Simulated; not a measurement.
Method: DFT PBE, scalar-relativistic, plane waves, PAW. All cells share a 420 eV cutoff and Γ-centred k meshes spaced at most about 0.3 Å⁻¹ (about 0.25 or finer for metals, 2π included). No spin polarisation.

Energies over the elements count from the elements' standard structures at the same level (O₂ as a molecule), with no fitted energy shifts.

All energies are static (0 K, no zero-point motion). Only the structures computed here compete, so a lower one can exist. These runs have no spin–orbit coupling, which can matter for Hf.

A search for La₄HfO gave 5 distinct relaxed structures. Coordination counts Hf or La atoms around O (for each partner element, those within 1.25 times its shortest distance or 1.15 times the sum of covalent radii, where it is the nearest in units of that sum or under 1.3). Cells relaxed within their symmetry can be saddle points.

Question: What is the best candidate for La₄HfO?

Answer: The one with space group P4/mmm (No. 123), reached from: Hf4AgPd type (P4/mmm). It has a = 3.317 Å, c = 14.694 Å, 26.9 Å³/atom, no gap on the mesh. La on its first site is surrounded by 4 La at 3.32 Å, 4 Hf at 3.41 Å and 4 La at 4.06 Å; La on its second site has 4 O at 2.82 Å, 1 La at 3.12 Å, 4 La at 3.32 Å, 4 La at 4.06 Å and 8 La at 4.55–4.69 Å; around Hf lie 4 Hf at 3.32 Å and 8 La at 3.41 Å; O has 8 La at 2.82 Å and 4 O at 3.32 Å. Its energy over the elements is −0.49 eV/atom. A negative formation energy is needed for stability but isn't enough: competing phases decide. An observed structure of this formula, if there is one, may be missing.

```cif
data_structure
_symmetry_space_group_name_H-M 'P4/mmm'
_symmetry_Int_Tables_number 123
_cell_length_a 3.3170
_cell_length_b 3.3170
_cell_length_c 14.6940
_cell_angle_alpha 90.000
_cell_angle_beta 90.000
_cell_angle_gamma 90.000
_cell_volume 161.67
loop_
_atom_site_label
_atom_site_type_symbol
_atom_site_symmetry_multiplicity
_atom_site_Wyckoff_symbol
_atom_site_fract_x
_atom_site_fract_y
_atom_site_fract_z
_atom_site_occupancy
La1 La 2 h 0.50000 0.50000 0.16848 1
La2 La 2 g 0.00000 0.00000 0.60606 1
Hf1 Hf 1 a 0.00000 0.00000 0.00000 1
O1 O 1 d 0.50000 0.50000 0.50000 1
```

Question: How much higher is the P4/mmm structure with 28.6 Å³/atom and coordination O 8 (reached from: TbCeO4 type (P4/mmm))?

Answer: 0.36 eV/atom. It has no gap on its mesh.

Question: How much higher is the F-43m structure with 37.4 Å³/atom and coordination O 4 (reached from: random cell)?

Answer: 0.81 eV/atom. It has no gap on its mesh.
